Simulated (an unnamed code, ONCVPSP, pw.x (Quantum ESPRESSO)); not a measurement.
# Ta: does the ONCV potential hold in the solid?

ONCVPSP 4.0.1.1 (patched build) input, shortened (lines: element, Z, core and valence counts, functional; n l f; lmax; l rc ep ncon nbas qcut; lloc lpopt rc5 dvloc0; l nproj debl; icmod fcfact rcfact), PBEsol, scalar-relativistic:

```
  Ta 73.00   10    4  -116133      upf
    1    0    2.00
    2    0    2.00
    2    1    6.00
    3    0    2.00
    3    1    6.00
    3    2   10.00
    4    0    2.00
    4    1    6.00
    4    2   10.00
    4    3   14.00
    5    0    2.00
    5    1    6.00
    5    2    3.00
    6    0    2.00
    2
    0    2.00    0.00    4    7    4.80
    1    2.00    0.00    4    7    6.20
    2    2.35    0.00    5   10    7.70
    4    5    1.30    4.00
    0    2    1.80
    1    2    0.90
    2    2    0.80
    3    4.75    1.75
```

In the p channel the program set the typed energies aside and used -1.449, 0.250 Ha.

Crystal test: bcc Ta in pw.x 7.5, no spin, 14³ k-points, Fermi–Dirac smearing 0.01 Ry, cutoffs 50/200 Ry. The reference is all-electron LAPW (unnamed code) with the same functional, mesh and smearing; V0 and B0 come from Birch–Murnaghan fits to the pressures at five volumes. Errors are pseudo minus all-electron; Δ is the rms difference of the E(V) curves that follow from these fits, minima aligned, over ±6 % about the mean V0. Mesh and smearing are coarse, so the numbers serve the comparison and aren't converged zero-temperature values; the lattice is a test structure that the element need not adopt.

| V (Å³/atom) | P all-electron (GPa) | P pseudo (GPa) |
| --- | --- | --- |
| 16.673 | 13.61 | 9.84 |
| 17.112 | 7.22 | 3.80 |
| 17.551 | 1.56 | -1.57 |
| 17.990 | -3.46 | -6.32 |
| 18.429 | -7.90 | -10.52 |

All-electron: a0 = 3.282 Å (V0 = 17.68 Å³/atom), B0 = 206.9 GPa.

Pseudopotential: mean pressure error (GPa): -3.16; a0 (Å): 3.266; a0 error (%): -0.50; B0 error (%): +0.3; Δ (meV/atom): 12.0. This is a poor potential for the solid.

Problem. At the middle volume, how do free energy and pressure move when the wave cutoff is lowered (ecutrho kept at four times it)?

Solution.

```json
{"cutoff (Ry)": "22", "shift of F (meV/atom)": "+452.3", "shift of P (GPa)": "-22.59"}
{"cutoff (Ry)": "30", "shift of F (meV/atom)": "+23.3", "shift of P (GPa)": "-1.19"}
{"cutoff (Ry)": "40", "shift of F (meV/atom)": "+2.5", "shift of P (GPa)": "-0.06"}
```

The run at the middle volume (104 k-points, 7 iterations) took about 17 s on one core of a shared host (Neoverse-N1, 64 threads, 124 GiB, load 56).
